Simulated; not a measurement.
## Two runs on GaAs

The cell was built from the WC type and relaxed in the same program, and has space group P-6m2; it needn't be a known or the stable phase.

First run: DFT, r2SCAN, PAW with the program's default frozen-core files, scalar-relativistic.

Command: `dft run input.yaml --threads 1 --pin off --max-ram 2048MiB --backend cpu --events-out ev --progress --plain --runs-dir out` The run took 8.9 s on 1 thread of AMD EPYC 9R45 96-Core Processor (Zen 5), with other jobs on the host, peak memory 0.58 GiB.

```yaml
crystal:
  lattice:
    - [3.8404235174, 0.0, 0.0]
    - [-1.9202117587, 3.3259043274, 0.0]
    - [0.0, 0.0, 3.240276684]
  atoms:
    - { symbol: Ga, position: [0.0, 0.0, 0.0] }
    - { symbol: As, position: [0.3333333333, 0.6666666667, 0.5] }
kpoints:
  mp_grid: { grid: [13, 13, 11] }
  band_path:
    path:
      - [0.0, 0.0, 0.0]
      - [0.5, 0.0, 0.0]
      - [0.3333333333, 0.3333333333, 0.0]
      - [0.0, 0.0, 0.0]
      - [0.0, 0.0, 0.5]
      - [0.5, 0.0, 0.5]
      - [0.3333333333, 0.3333333333, 0.5]
      - [0.0, 0.0, 0.5]
      - [0.5, 0.0, 0.5]
    npoints: 5
scf:
  occupations: { method: fermi_dirac, width: 0.05 }
hamiltonian:
  xc: r2scan
  pseudopotentials: { kind: paw }
output:
  forces: true
  stress: true
  eigenvalues: true
  efg: { contact_densities: true }
```

Result: converged; pressure -2.41 GPa; no gap on the k mesh; 7 SCF iterations.

The input is then changed:

```diff
@@ -8,5 +8,5 @@
     - { symbol: As, position: [0.3333333333, 0.6666666667, 0.5] }
 kpoints:
-  mp_grid: { grid: [13, 13, 11] }
+  mp_grid: { grid: [10, 10, 9] }
   band_path:
     path:
@@ -31,3 +31,7 @@
   eigenvalues: true
   efg: { contact_densities: true }
+  write_density: true
+  write_potential: true
+  elf: true
+  volumetric_format: npy
```

**Question.** What does the second run give?

**Answer.** It converged; energy at zero smearing -2.2 meV/atom from the first run; pressure -2.37 GPa; no gap on the k mesh; 7 SCF iterations.
